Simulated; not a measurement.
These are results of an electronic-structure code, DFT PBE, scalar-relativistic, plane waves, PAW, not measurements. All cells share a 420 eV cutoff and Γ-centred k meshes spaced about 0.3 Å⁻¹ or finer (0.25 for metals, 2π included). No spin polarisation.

Structures of Cd₆Te, relaxed with PBE:

A.

```
Cd Te
1.0
     5.32783    0.00000    0.00000
    -2.66392    4.61404    0.00000
     0.00000    0.00000    7.78595
Cd Te
6 1
Direct
  0.65188 0.65188 0.31962
  0.34812 0.00000 0.31962
  0.00000 0.65188 0.68038
  0.00000 0.34812 0.31962
  0.65188 0.00000 0.68038
  0.34812 0.34812 0.68038
  0.00000 0.00000 0.00000
```

B.

```
Cd Te
1.0
     4.50136    0.00000    0.00000
     0.00000    4.50136    0.00000
     0.00000    0.00000    8.94107
Cd Te
6 1
Direct
  0.00000 0.50000 0.74804
  0.00000 0.00000 0.50000
  0.50000 0.00000 0.74804
  0.00000 0.50000 0.25196
  0.50000 0.50000 0.50000
  0.50000 0.00000 0.25196
  0.00000 0.00000 0.00000
```

C.

```
Cd Te
1.0
     5.86386    0.00000    0.00000
    -2.93193    5.07825    0.00000
     0.00000    0.00000    6.14109
Cd Te
6 1
Direct
  0.50000 0.00000 0.00000
  0.00000 0.50000 0.00000
  0.50000 0.50000 0.00000
  0.00000 0.00000 0.00000
  0.33333 0.66667 0.50000
  0.66667 0.33333 0.50000
  0.00000 0.00000 0.50000
```

With PBE the energies per atom relative to A are: B −14 meV, C +72 meV.

Task: Does r2SCAN, as single points on these cells at 500 eV, keep the order?

Result: Two of them come within 10 meV/atom on cells that aren't relaxed at this level, so their order isn't resolved.

```tsv
cell	group	coarse PBE screen (meV/atom, to 10)	PBE, fine mesh (meV/atom)	r2SCAN at the PBE cell (meV/atom)	r2SCAN pressure (GPa)	gap PBE (eV)	gap r2SCAN (eV)
A	P-31m	0	0	0	-1.7	0.00	0.00
B	P4/mmm	0	-14	-3	-1.7	0.00	0.00
C	P6/mmm	130	72	85	-1.5	0.00	0.00
```

Energies count from A, gaps are read on the mesh, and pressure is positive in compression.

For metals, differences of a few meV/atom aren't resolved. These runs have no spin–orbit coupling, which can matter for Te. With atoms moved at random, B ended within 5 meV/atom of its own energy, in a cell of lower symmetry. Other cells relaxed within their symmetry can be saddle points.

Wall time of the runs, where recorded: r2SCAN single point (3 runs, 7 atoms), 41 to 65 s each on one thread; PBE cell relaxation (3 runs, 7 atoms), 1.9 to 3.3 min each on one thread; PBE phonon run, 19 min on 3 threads. They ran on Intel Xeon Platinum 8175M (Skylake/Cascade Lake). Launch command of the longest: `dft run input.yaml --threads 3 --pin off --max-ram 7680MiB --backend cpu --events-out ev --progress --plain --runs-dir out`. This isn't a like-for-like benchmark. The hosts were shared with other jobs. The program was a development build.
